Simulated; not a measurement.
**Computed properties of SiS₂ (1T monolayer)**

All numbers come from an electronic-structure code. Simulation only: spin-unpolarised, and no claim that this is the phase found in nature.

SiS₂ (1T monolayer), relaxed with r2SCAN. In-plane lattice: a = 3.288 Å, b = 3.288 Å, γ = 120.0°; thickness between the outer nuclei 2.62 Å. Si is surrounded by 6 S at 2.31 Å; S is surrounded by 3 Si at 2.31 Å.

```xyz
3
Lattice="3.2882 0.0000 0.0000 -1.6441 2.8477 0.0000 0.0000 0.0000 28.9831" Properties=species:S:1:pos:R:3 pbc="T T F"
Si    0.0000    0.0000    9.0000
S     0.0000    1.8984   10.3112
S     1.6441    0.9492    7.6888
```
Periodic in the plane only; c spans the vacuum.

On this one geometry the levels give:
```json
{"level": "LDA", "k mesh": "12×12×1", "gap (eV)": "1.28", "kind": "indirect", "edges": "Γ–M (0.28) → M", "least direct gap (eV)": "1.88"}
{"level": "PBE", "k mesh": "12×12×1", "gap (eV)": "1.43", "kind": "indirect", "edges": "Γ–M (0.30) → M", "least direct gap (eV)": "2.02"}
{"level": "r2SCAN", "k mesh": "12×12×1", "gap (eV)": "1.80", "kind": "indirect", "edges": "Γ–M (0.28) → M", "least direct gap (eV)": "2.41"}
{"level": "r2SCANh", "k mesh": "6×6×1", "gap (eV)": "2.35", "kind": "indirect", "edges": "Γ–M (0.28) → M", "least direct gap (eV)": "2.99"}
{"level": "HSE06", "k mesh": "6×6×1", "gap (eV)": "2.29", "kind": "indirect", "edges": "Γ–M (0.28) → M", "least direct gap (eV)": "2.94"}
{"level": "PBE0", "k mesh": "6×6×1", "gap (eV)": "3.00", "kind": "indirect", "edges": "Γ–M (0.28) → M", "least direct gap (eV)": "3.66"}
{"level": "Hartree-Fock", "k mesh": "6×6×1", "gap (eV)": "8.43", "kind": "indirect", "edges": "Γ–M (0.28) → M", "least direct gap (eV)": "9.19"}
```
PBE: smearing of 0.02 eV; the others have fixed occupations.
Wave cutoffs: 420 eV, 500 eV (r2SCAN, r2SCANh).
Points off the special ones are mesh points or PBE's searched band edges, reused at the other levels.

With HSE06 the valence top lies at Γ–M (0.28 of the way from Γ) and the conduction bottom at M, 2.29 eV higher; the smallest vertical gap, at M, is 2.94 eV.

r2SCAN covers 42 % of the step from PBE to HSE06. Among these functionals the gap stays indirect.

The meshes of the hybrids are coarse, so their gaps aren't converged to the digits shown.

Timing: 9 timed runs behind this (inputs of 3 atoms) needed 2.2 to 29 s of wall time each (median 7 s), on 2 threads of AMD EPYC 7R13 (Zen 3), plus one NVIDIA H100 GPU for 6 of the runs. Of these: LDA single point, 2.2 s on 2 threads; PBE band structure, 3 s on 2 threads; r2SCAN relaxation, 6.3 s on one NVIDIA H100 GPU, with 2 threads; r2SCAN single point, 7 s on 2 threads; HSE06 single point, 16 s on one NVIDIA H100 GPU, with 2 threads; r2SCANh single point, 23 s on one NVIDIA H100 GPU, with 2 threads. Each time covers all that its run computed. The hosts were shared, and the program was a development build.
